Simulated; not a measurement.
# ThS: energy above zero pressure cell and pressure against volume per atom

All results are calculated. Plane-wave density functional theory, PAW datasets, Gaussian smearing 0.05 eV: one cell with all forces under 0.002 eV/angstrom; stress (xx yy zz yz xz xy) and pressure positive in compression; spin moments; energy counted from the lowest of this functional's runs near zero pressure.

Cell of the first row (space group Fm-3m, No. 225):
```
CELL_PARAMETERS angstrom
0.00000 2.82680 2.82680
2.82680 0.00000 2.82680
2.82680 2.82680 0.00000
ATOMIC_POSITIONS crystal
Th 0.50000 0.50000 0.50000
S 0.00000 0.00000 0.00000
```

Settings of every row: functional BLYP; exact exchange fraction 0; fraction rule fixed; exchange screening 0 Å⁻¹; dispersion D3(BJ); spin treatment none; moment partition spheres; spin axis none; wave cutoff 420 eV; k mesh 8x8x8; SCF start atoms; lower state search light; symmetry use detected.

Atom first moment, atom hubbard u: 0 on all atoms.

Limits: no spin-orbit coupling, which matters for these elements.

```csv
row,volume per atom (Å³),energy above zero pressure cell (meV per atom),pressure (GPa),dispersion energy (meV per atom)
1,22.589,4.02,2.7,-1156.3
2,22.931,0.35,0.78,-1138.5
3,23.05,0,0.15,-1132.4
4,23.511,?,?,?
5,23.972,12.1,-4.19,-1087.5
```

Question: what energy above zero pressure cell and pressure should row 4 give?

Worked fit of energy above zero pressure cell. Take u = (V_r/V)^(2/3) − 1 with V_r = 22.991 Å³ an atom, which is twice the finite (Eulerian) strain; such expansions in the strain, on which the Birch-Murnaghan equation of state is built, carry the rest volume and the bulk modulus. The shown rows have u = 0.01183, 0.00174, -0.00171, -0.02747. Least squares give energy above zero pressure cell = 0.115 + 99.42 × u + 19501 × u² meV per atom; a straight line predicts inner rows, each left out in turn, worse (root mean square 4.1 against 0.0052 meV per atom). All shown rows lie on it to the printed digit. Its lowest point lies at u = -0.0025, or V = 23.08 Å³ an atom, and the curvature there gives the bulk modulus at fixed shape and fractions, B = (4/9)(1 + u)² E″(u)/V = 120 GPa. The withheld row has u = -0.0148, so the fit gives 0.115 + 99.42 × (-0.0148) + 19501 × (-0.0148)² = 2.92 meV per atom.

The calculation gave 2.93 meV per atom. The fit lies 0.01 meV per atom (0.083 % of the column's range) below it, one unit of the last digit.

Worked fit of pressure. Take u = (V_r/V)^(2/3) − 1 with V_r = 22.991 Å³ an atom, which is twice the finite (Eulerian) strain; such expansions in the strain, on which the Birch-Murnaghan equation of state is built, carry the rest volume and the bulk modulus. The shown rows have u = 0.01183, 0.00174, -0.00171, -0.02747. Least squares give pressure = 0.461 + 183.25 × u + 508 × u² GPa; a straight line predicts inner rows, each left out in turn, worse (root mean square 0.11 against 0.0024 GPa). All shown rows lie on it to the printed digit. The pressure vanishes at u = -0.0025, or V = 23.08 Å³ an atom, and there the bulk modulus at fixed shape and fractions is B = −V dP/dV = (2/3)(1 + u) dP/du = 120 GPa. The withheld row has u = -0.0148, so the fit gives 0.461 + 183.25 × (-0.0148) + 508 × (-0.0148)² = -2.14 GPa.

The calculation gave -2.14 GPa. The fit meets it to the printed digit.

The other values of row 4: dispersion energy -1109.5 meV per atom.

Time and hardware: 5 timed runs behind this (inputs of 2 atoms) needed 0.63 to 0.75 s of wall time each (median 0.64 s), on 4 threads of Arm Neoverse V1. Launch command: `dft run input.yaml --threads 4 --pin off --max-ram 6144MiB --backend cpu --events-out ev --progress --plain --runs-dir out`. The hosts were shared, so the times are rough. The program was a development build.
